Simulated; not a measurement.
Theory: DFT PBE, scalar-relativistic, plane waves, PAW. Settings: cutoff 420 eV, Γ-centred meshes spaced at most about 0.3 Å⁻¹, and about 0.25 Å⁻¹ or finer for metals (2π included), Gaussian smearing. No spin polarisation.

Temperature and zero-point effects are left out.

Compare these two cells of HfTeO₄, each relaxed at this level.

A.

Space group P6/mmm (No. 191). a = 3.787 Å, b = 3.787 Å, c = 8.137 Å, α = 90.00°, β = 90.00°, γ = 120.00°
| atom | site | symmetry | x | y | z |
| --- | --- | --- | --- | --- | --- |
| Hf | 1b | 6/mmm | 0.0000 | 0.0000 | 0.5000 |
| Te | 1a | 6/mmm | 0.0000 | 0.0000 | 0.0000 |
| O | 2d | -6m2 | 0.3333 | 0.6667 | 0.5000 |
| O | 2e | 6mm | 0.0000 | 0.0000 | 0.2394 |

B.

Space group P4/mmm (No. 123). a = 2.866 Å, b = 2.866 Å, c = 12.703 Å, α = 90.00°, β = 90.00°, γ = 90.00°
| atom | site | symmetry | x | y | z |
| --- | --- | --- | --- | --- | --- |
| Hf | 1b | 4/mmm | 0.0000 | 0.0000 | 0.5000 |
| Te | 1a | 4/mmm | 0.0000 | 0.0000 | 0.0000 |
| O | 2h | 4mm | 0.5000 | 0.5000 | 0.4126 |
| O | 2h | 4mm | 0.5000 | 0.5000 | 0.9032 |

Question: Which would you expect to be lower, and how large is the difference?

Answer: A is lower, by 0.34 eV/atom. A has space group P6/mmm (No. 191), 16.8 Å³/atom and no gap on its mesh; B has space group P4/mmm (No. 123), 17.4 Å³/atom and no gap. Counting O atoms around Hf and Te (those within 1.25 times the shortest such distance or 1.15 times the sum of covalent radii), A has Hf 8, Te 2 and B has Hf 8, Te 8. B holds Te–Te nets (shortest 2.87 Å); in A the shortest Te–Te distance is 3.79 Å. Both come from invented guesses.

Weakly bound directions are ill-defined at this level, which has no dispersion term (P4/mmm), and this can change margins and order among such cells. Spin–orbit coupling, which can matter for Hf and Te, is left out. Cells relaxed within their symmetry can be saddle points.
